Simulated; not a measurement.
Electric field gradients in Ta5N6

The cell is a structure deposited in the COD, ions relaxed with PBE at fixed cell.

Space group P6_3/mcm (No. 193); a = 5.1760, c = 10.3530 Å, γ = 120.00°.

| site | Wyckoff | site symmetry | x | y | z |
| --- | --- | --- | --- | --- | --- |
| Ta1 | 4d | 3.2 | 0.3333 | 0.6667 | 0.0000 |
| Ta5 | 6g | m2m | 0.3248 | 0.0000 | 0.2500 |
| N | 12k | ..m | 0.3377 | 0.0000 | 0.6215 |

One atom of each set is listed.

Computed with an electronic-structure code: DFT, PBEsol, plane waves and PAW, scalar-relativistic, 420 eV cutoff, Γ-centred 8×8×4 k-points, Fermi–Dirac smearing 0.05 eV.

Conventions: |V_zz| ≥ |V_yy| ≥ |V_xx|, η = (V_xx − V_yy)/V_zz, C_Q = eQV_zz/h.

¹⁸¹Ta: I = 7/2, Q = 3170 mb; ¹⁴N: I = 1, Q = 20.44 mb. Quadrupole moments are those of Pyykkö's year-2017 table.

Problem. Give the quadrupolar parameters of the distinct sites.

Solution. 

```csv
site,atoms,first shell,"V_xx, V_yy, V_zz (10²¹ V/m²)",η,C_Q (MHz)
Ta1,4,6 N at 2.13 Å,"0.15, 0.15, -0.30",0.00,-22.6
Ta5,6,6 N at 2.17–2.20 Å,"4.10, 5.30, -9.40",0.13,-721
N,12,5 Ta at 2.13–2.20 Å,"-0.013, -0.72, 0.73",0.96,0.362
```

An axis of threefold or higher order runs through Ta1, so V_zz lies along it and η is zero.

The run finds no gap above 0.1 eV (a metal, or nearly one), so the gradients can move by 10 % or more with the k-mesh. Without spin–orbit coupling the gradients at and beside Ta can be off by some per cent, at some sites by more. Where η is near 1 the sign of V_zz means little.

The run behind this (22 atoms in its input) needed 6.8 s (wall time) on 4 threads of AMD EPYC 9R45 (Zen 5), with a peak memory of 1.3 GiB. Command: `dft run input.yaml --threads 4 --pin off --max-ram 8192MiB --backend cpu --events-out ev --progress --plain --runs-dir out`. The host was shared, and the program was a development build.
